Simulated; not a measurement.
Level of theory: DFT PBE, scalar-relativistic, plane waves, PAW. All cells share a 420 eV cutoff and Γ-centred k meshes spaced at most about 0.3 Å⁻¹ (about 0.25 or finer for metals, 2π included). No spin polarisation.

Temperature and zero-point effects are left out.

Question: Which of these relaxed structures of Sn2PbO2 is the lowest in energy?
A.

```
Sn Pb O
1.0
     3.74616    0.00000    0.00000
    -1.87308    3.24427    0.00000
     0.00000    0.00000    9.45635
Sn Pb O
2 1 2
Cartesian
  0.0000 0.0000 6.0931
  1.8731 1.0814 3.1495
  0.0000 0.0000 9.1968
  0.0000 0.0000 3.8909
  1.8731 1.0814 5.4488
```

B.

```
Sn Pb O
1.0
     1.61754   -9.27511    0.00000
     1.61754    9.27511    0.00000
     0.00000    0.00000    3.37392
Sn Pb O
2 1 2
Direct
  0.16972 0.83028 0.00000
  0.83028 0.16972 0.00000
  0.00000 0.00000 0.00000
  0.33879 0.66121 0.50000
  0.66121 0.33879 0.50000
```

C.

```
Sn Pb O
1.0
     4.15791    0.00000    0.00000
     0.00000    4.15791    0.00000
     0.00000    0.00000    6.47351
Sn Pb O
2 1 2
Direct
  0.50000 0.50000 0.50000
  0.00000 0.00000 0.00000
  0.00000 0.00000 0.50000
  0.50000 0.50000 0.19139
  0.50000 0.50000 0.80861
```

D.

```
Sn Pb O
1.0
     3.72914    0.00000    0.00000
    -1.86457    3.22953    0.00000
     0.00000    0.00000    8.91009
Sn Pb O
2 1 2
Direct
  0.66667 0.33333 0.66598
  0.33333 0.66667 0.33402
  0.00000 0.00000 0.00000
  0.66667 0.33333 0.41636
  0.33333 0.66667 0.58364
```

E.

```
Sn Pb O
1.0
     5.08587    0.00000    0.00000
    -2.54293    4.40449    0.00000
     0.00000    0.00000    4.32354
Sn Pb O
2 1 2
Direct
  0.33333 0.66667 0.50000
  0.66667 0.33333 0.50000
  0.00000 0.00000 0.00000
  0.33333 0.66667 0.00000
  0.66667 0.33333 0.00000
```

Answer: A. The next of these, D, lies 33 meV/atom higher. Forms: A P3m1; D P-3m1; E P6/mmm; B Cmmm; C P4/mmm. Counting O atoms around Pb and Sn (those within 1.25 times the shortest such distance or 1.15 times the sum of covalent radii, 1.27 where that leaves under three; the shortest distance is added where it exceeds 1.18 times the sum of covalent radii; a slash parts the counts of unlike sites): A has Sn 4, Pb 4 from 4.2 Å; D has Sn 4, Pb 6 from 4.3 Å; E has Sn 2, Pb 6 from 2.9 Å; B has Sn 4, Pb 8 from 3.8 Å; C has Sn 2/8 from 3.2 Å, Pb 8 from 3.6 Å. All come from invented guesses.

For metals, differences of a few meV/atom aren't resolved. No dispersion correction is applied, so the spacing and binding between layers, chains or molecules are poorly described (P3m1, P-3m1), and this can change margins and order among such cells. These runs have no spin–orbit coupling, which can matter for Pb. Cells relaxed within their symmetry can be saddle points. Some candidate types were left out of the draw beforehand, so a known form may be missing.
